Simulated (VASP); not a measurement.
Wanted: the native input for a VASP 6.6.1 run.

- Task: single point
- Functional: PBE
- Dispersion: D3(BJ)
- Potentials or basis: VASP PAW PBE potentials, release 64 (Zr_sv, Se)
- Cutoff: 520 eV
- k mesh: 9 × 9 × 1
- Occupations: gaussian, width 0.02 eV
- Spin: no spin polarisation
- Dipole correction: yes
- Further INCAR settings: ALGO = Normal; EDIFF = 1e-07; NBANDS = 19

The structure of ZrSe2 lies in POSCAR:

```
ZrSe2
1.0
    3.6642232939      0.0000000000      0.0000000000
   -1.8321116470      3.1733104577      0.0000000000
    0.0000000000      0.0000000000     32.0000000000
Zr Se
1 2
Direct
    0.0000000000      0.0000000000      0.5000000000
    0.3333333333      0.6666666667      0.5529067005
    0.3333333333      0.6666666667      0.4470932995
```

The cell was built by a generator and needn't be a form met in nature.

These files were run (other wordings do the same):

INCAR

```
  PREC = Accurate
  ENCUT = 520
  EDIFF = 1E-7
  ISMEAR = 0
  SIGMA = 0.02
  LREAL = F
  LASPH = T
  NELM = 100
  ALGO = Normal
  ISIF = 2
  LWAVE = F
  LCHARG = F
  LDIPOL = T
  IDIPOL = 3
  DIPOL = 0.5 0.5 0.500
  GGA = PE
  IVDW = 12
  NBANDS = 19
```

KPOINTS

```
Automatic mesh
0
Gamma
  9 9 1
```

Potentials or basis: VASP PAW PBE potentials, release 64 (Zr_sv, Se).

The run is started by

```sh
$ cat potpaw_PBE.64/Zr_sv/POTCAR potpaw_PBE.64/Se/POTCAR > POTCAR
$ mpirun -np 1 vasp_std > vasp.out
```

Results of the run:

```yaml
Largest_force: 0.018 eV/Å
Band_gap_on_the_k_mesh: 0.81 eV, indirect (least direct gap 1.14 eV)
Dispersion_energy_per_atom: -0.280 eV
```

Wall time 100 s on 1 thread of Intel(R) Xeon(R) 6975P-C (Granite Rapids), on a shared host, peak memory 0.47 GiB.
